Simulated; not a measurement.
BaO in the h-MgO structure: a one-shot G0W0 calculation (G0W0@PBE with 296 empty bands, a screening cutoff of 120 eV and a 6×6×4 mesh). The cell was relaxed beforehand with r2SCAN.

```yaml
crystal:
  lattice:
    - [4.5369926382, 0.0, 0.0]
    - [-2.2684963191, 3.9291508815, 0.0]
    - [0.0, 0.0, 5.5792976285]
  atoms:
    - { symbol: Ba, position: [0.3333333333, 0.6666666667, 0.25] }
    - { symbol: Ba, position: [0.6666666667, 0.3333333333, 0.75] }
    - { symbol: O, position: [0.6666666667, 0.3333333333, 0.25] }
    - { symbol: O, position: [0.3333333333, 0.6666666667, 0.75] }
kpoints:
  mp_grid: { grid: [6, 6, 4] }
hamiltonian:
  xc: pbe
scf:
  occupations: { method: fixed }
gw:
  n_empty_bands: 296
  ecut_chi: 120
  qp_bands: [v2, c2]
  qp_kpoints: band_edges
  screening: { model: contour_deformation }
```

Some lines of the output have been replaced by numbered gaps.
```
Pseudopotential: Ba, paw, valence charge 10, recommended cutoff 420 eV (normal)
Pseudopotential: O, paw, valence charge 6, recommended cutoff 420 eV (normal)
Functional definition: PBE
Crystal: 4 atoms, lattice volume = 99.460 Å³
Basis set: ecut = 420 eV, 1897 PW (Γ)
Bands: 20, of which v1, the nominal top of the filled ones, is band 16 counted from 1 (15 counted from 0)
Symmetry: 24 space group operations
Space group: P63/mmc (ITA 194)
k-points: 21 of 144
preconditioner: auto → Resta (q_TF=auto, 2.258 Å⁻¹)  ε∞=3.8  [insulator: Δε(μ)=2.303 eV  ℏωp=19.7 eV]
SCF 1 converged in 7 iterations: F = -13039.061176 eV  dr2 = 2.14e-8
Free energy (F): -13039.061176 eV
Fermi energy:    6.848428 eV
--- G₀W₀: contour deformation, 6 samples at zero and on the imaginary axis and 2 off it, 144 q-points, 296 empty bands' worth ---
    ik  band        ε_KS         Σx   Σc(E_QP)       V_xc       Z   E_QP_lin       E_QP  E_QP is
     0    15      6.3427   -24.3849     4.4258   -19.2634  0.7211     5.6365     5.6470  root
     0    16      6.8432   -24.9558     4.1560   -20.0958  0.7334     6.1297     6.1392  root
     0    17  [1]
     0    18     11.5259    -6.2594    -4.2208   -11.3346  0.8135    12.3918    12.3803  root
     1    15      5.7805   -23.1930     4.4057   -18.0172  0.7160     4.9953     5.0104  root
     1    16      6.2807   -24.1570     4.2560   -19.1383  0.7266     5.5052     5.5180  root
     1    17  [2]
     1    18     11.6732    -4.6722    -3.7702    -8.8775  0.8157    12.1115    12.1082  root
     2    15      5.5490   -23.1375     4.4723   -17.8524  0.7127     4.7178     4.7362  root
     2    16      5.5490   -23.1375     4.4723   -17.8524  0.7127     4.7178     4.7362  root
     2    17     10.5024    -4.2637    -3.5357    -8.0878  0.8253    10.7919    10.7907  root
     2    18     10.5024    -4.2637    -3.5357    -8.0878  0.8253    10.7919    10.7907  root
     3    15      6.3139   -24.2471     4.3893   -19.1512  0.7219     5.5966     5.6075  root
     3    16      6.7713   -24.8157     4.1609   -19.9426  0.7328     6.0493     6.0592  root
     3    17      9.7681    -5.2313    -3.2732    -8.7839  0.8239    10.0484    10.0474  root
     3    18     11.1960    -6.0271    -4.1302   -10.9510  0.8160    11.9991    11.9896  root
     5    15      5.6905   -22.6925     4.2506   -17.6315  0.7170     4.8622     4.8801  root
     5    16      5.6905   -22.6925     4.2506   -17.6315  0.7170     4.8622     4.8801  root
     5    17     10.9425    -5.4903    -3.4511    -9.3310  0.8109    11.3345    11.3321  root
     5    18     10.9425    -5.4903    -3.4511    -9.3310  0.8109    11.3345    11.3321  root
     6    15      6.3700   -24.1181     4.2046   -19.1817  0.7250     5.6263     5.6382  root
     6    16      6.6116   -24.5437     4.1874   -19.6304  0.7309     5.8750     5.8857  root
     6    17     10.5643    -6.4747    -3.2648   -10.1626  0.8055    10.9901    10.9874  root
     6    18     10.6573    -5.6297    -3.7892   -10.0185  0.8146    11.2623    11.2569  root
     9    15      6.5149   -24.4523     4.2304   -19.4929  0.7290     5.7750     5.7860  root
     9    16      6.5675   -24.5046     4.1927   -19.6085  0.7268     5.8537     5.8642  root
     9    17     10.2943    -5.8519    -3.3928    -9.6819  0.8128    10.7341    10.7315  root
     9    18     10.3628    -5.5985    -3.6785    -9.8314  0.8159    10.9215    10.9172  root
    10    15      6.2691   -23.9540     4.2728   -18.9591  0.7219     5.5351     5.5470  root
    10    16      6.4893   -24.3354     4.2006   -19.4209  0.7261     5.7644     5.7754  root
    10    17  [3]
    10    18     10.6167    -6.2966    -3.5643   -10.4415  0.8085    11.2022    11.1973  root
    12    15      6.3134   -23.9605     4.1927   -19.0212  0.7252     5.5543     5.5668  root
    12    16  [4]
    12    17     10.3114    -5.3682    -3.8621    -9.8389  0.8216    10.9249    10.9199  root
    12    18     10.4636    -6.2791    -3.2423    -9.9023  0.8086    10.8466    10.8445  root
  […]
```

The points are ik 0 = (0, 0, 0) (Γ), ik 1 = (0, 0, 1/4), ik 2 = (0, 0, -1/2) (A), ik 3 = (0, 1/6, 0), ik 5 = (0, 1/6, -1/2), ik 6 = (0, 1/3, 0), ik 9 = (0, -1/2, 0) (M), ik 10 = (0, -1/2, 1/4), ik 12 = (1/6, 1/6, 0), ik 15 = (1/6, 1/3, 0), ik 16 = (1/6, 1/3, 1/4), ik 17 = (1/6, 1/3, -1/2); band 16 is the last filled one.

**Question.** Fill in the blanks. They hold quasiparticle rows.

**Answer.**
```
[1]
     0    17      9.1281    -4.2018    -3.3400    -7.7391  0.8352     9.3259     9.3255  root
[2]
     1    17      9.5840    -4.4418    -3.3353    -8.0034  0.8305     9.8108     9.8102  root
[3]
    10    17     10.4369    -5.9918    -3.4076    -9.8605  0.8108    10.9010    10.8980  root
[4]
    12    16      6.6533   -24.5975     4.1742   -19.7000  0.7316     5.9195     5.9300  root
```
Only the leading digits can be foreseen; the rest is this run's record.

Over the mesh points the PBE gap of 2.28 eV becomes a quasiparticle gap of 3.18 eV (K to Γ), a change of +0.90 eV. Renormalisation factors Z lie between 0.71 and 0.84. The G0W0 figures hold for the stated bands, cutoff and mesh and aren't extrapolated.

Command: `dft run input.yaml --threads 2 --pin off --max-ram 2211MiB --backend cpu --events-out ev --progress --plain --runs-dir out`.

The calculation is spin-unpolarised, and the structure need not be a phase that has been made.

Spin-orbit coupling is left out.

Cost: 4 timed runs behind this (inputs of 4 atoms) took 13 s to 15 min of wall time each, on 2 threads (processor not recorded). For example: PBE band structure, 13 s; PBE relaxation, 35 s; r2SCAN relaxation, 53 s. The times give a sense of scale, and aren't a controlled comparison. The program was a development build.
